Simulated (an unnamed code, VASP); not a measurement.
Given: the input of a run of VASP 6.6.1 on TiO.

INCAR

```
SYSTEM = TiO
PREC = Accurate
ENCUT = 600
EDIFF = 1E-6
ISMEAR = -1
SIGMA = 0.05
LREAL = .False.
LASPH = .True.
NELM = 60
ALGO = Fast
ISIF = 3
LWAVE = .False.
LCHARG = .False.
GGA = PE
IBRION = 2
NSW = 60
EDIFFG = -0.01
PSTRESS = 0
```

The input KPOINTS:

```
Automatic mesh
0
Gamma
  9 9 7
  0 0 0
```

The input POSCAR:

```
TiO
1.0
    3.0093900000      0.0000000000      0.0000000000
    0.0000000000      3.0093900000      0.0000000000
    0.0000000000      0.0000000000      3.6804200000
Ti O
1 1
Direct
    0.0000000000      0.0000000000      0.0000000000
    0.0000000000      0.0000000000      0.5000000000
```

Potentials or basis: VASP PAW PBE potentials, release 64 (Ti_sv, O).

Run with:

```bash
$ cat potpaw_PBE.64/Ti_sv/POTCAR potpaw_PBE.64/O/POTCAR > POTCAR
$ mpirun -np 1 vasp_std > vasp.out
```

Question: Translate it to the unnamed code. Potentials there: unnamed-code PAW.

Answer: As run (the cutoff follows the program's own potentials):

Contents of input.yaml:

```yaml
crystal:
  lattice:
    - [3.00939, 0.0, 0.0]
    - [0.0, 3.00939, 0.0]
    - [0.0, 0.0, 3.68042]
  atoms:
    - { symbol: Ti, position: [0.0, 0.0, 0.0] }
    - { symbol: O, position: [0.0, 0.0, 0.5] }
hamiltonian:
  xc: pbe
  pseudopotentials: { kind: paw }
kpoints:
  mp_grid: { grid: [9, 9, 7] }
scf:
  occupations: { method: fermi_dirac, width: 0.05 }
output:
  forces: true
  stress: true
  eigenvalues: true
relax:
  f_tol: 0.01
  max_steps: 40
  cell: { stress_tol: 0.05 }
```

Potentials or basis: unnamed-code PAW.

The run is started by

```sh
$ dft run input.yaml --threads 2 --pin off --max-ram 5632MiB --backend cpu --events-out ev --progress --plain --runs-dir out
```

Both were run:

|  | VASP | unnamed code | unnamed code less VASP |
| --- | --- | --- | --- |
| gap on the k mesh at the Fermi level, each at its own relaxed structure (eV) | none | none | - |
| relaxed volume (Å³/atom) | 16.68 | 16.73 | +0.052 |
| relaxed cell length with the largest relative difference (Å) | 3.009 | 3.015 | +0.0059 |

A gap of «none» marks a metal or a gap that the smearing closes.

Caveats: semilocal functionals often make such compounds metallic where correlation or magnetic order opens a gap, which also shifts bond lengths; the plane-wave basis is chosen anew once the cell has moved, so the energies of steps on either side of that aren't comparable (unnamed code); the pressure holds a Pulay correction of +0.3 GPa for the finite cutoff (unnamed code).

How long it took:

|  | VASP | unnamed code |
| --- | --- | --- |
| wall time | not given | 4.4 s |
| run on | 1 core | 2 threads |
| processor | Intel Xeon Platinum 8488C (Sapphire Rapids) | Arm Neoverse V1 |
| launch command | `mpirun -np 1 vasp_std > vasp.out` | `dft run input.yaml --threads 2 --pin off --max-ram 5632MiB --backend cpu --events-out ev --progress --plain --runs-dir out` |

Each time is that of a single run on a host shared with other jobs, which can slow it. The unnamed code's time covers its whole relaxation, of 4 steps. The unnamed code was a development build. These times show the scale of the cost.
